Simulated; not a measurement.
**Mo2N — ⁹⁷Mo nuclear quadrupole resonance**

Cell: an entry of the Crystallography Open Database (COD) whose atoms were relaxed with PBE, the cell held.

```cif
data_Mo2N
_symmetry_space_group_name_H-M 'I4_1/amd:1'
_symmetry_Int_Tables_number 141
_cell_length_a 4.2000
_cell_length_b 4.2000
_cell_length_c 8.0000
_cell_angle_alpha 90.000
_cell_angle_beta 90.000
_cell_angle_gamma 90.000
loop_
_atom_site_label
_atom_site_type_symbol
_atom_site_symmetry_multiplicity
_atom_site_Wyckoff_symbol
_atom_site_fract_x
_atom_site_fract_y
_atom_site_fract_z
Mo Mo 8 e 0.0000 0.0000 0.2610
N N 4 a 0.0000 0.0000 0.0000
```

One atom of each set is listed; the run and its k-mesh use a cell of 6 atoms with edges of 4.98, 4.98, 4.98 Å.

Computed with an electronic-structure code: DFT, PBE, plane waves and PAW, with spin–orbit coupling, 420 eV cutoff, Γ-centred 16×16×16 k-points, Fermi–Dirac smearing 0.05 eV.

⁹⁷Mo: I = 5/2, Q = 255.0 mb (year-2017 value). Static lattice, zero field.

Q: The simulated lines lie at 4.81, 8.28 MHz. What are |C_Q|, η and |V_zz| at Mo?

A: For I = 5/2 and η = 0 the lines are 3|C_Q|/20 and twice that; η pulls their ratio below 2. Here |C_Q| = 28.3 MHz, η = 0.36 and |V_zz| = 4.59 × 10²¹ V/m². The calculation gives V_zz negative; the lines don't show the sign. The site has 3 N at 2.09–2.10 Å.

At Mo V_zz stands upright on the plane through its three neighbours (within 1°).

At this cell the PBE pressure is 10 GPa, so with PBE the cell would grow if it were relaxed. The run finds no gap above 0.1 eV (a metal, or nearly one), so the gradients can move by 10 % or more with the k-mesh.

Cost: the run behind this (6 atoms in its input) took 5.2 min on one thread of Intel Xeon 6975P-C (Granite Rapids), with a peak memory of 2.5 GiB. The command was `dft run input.yaml --threads 1 --pin off --max-ram 3072MiB --backend cpu --events-out ev --progress --plain --runs-dir out`. The host was shared with other jobs. The program was a development build.
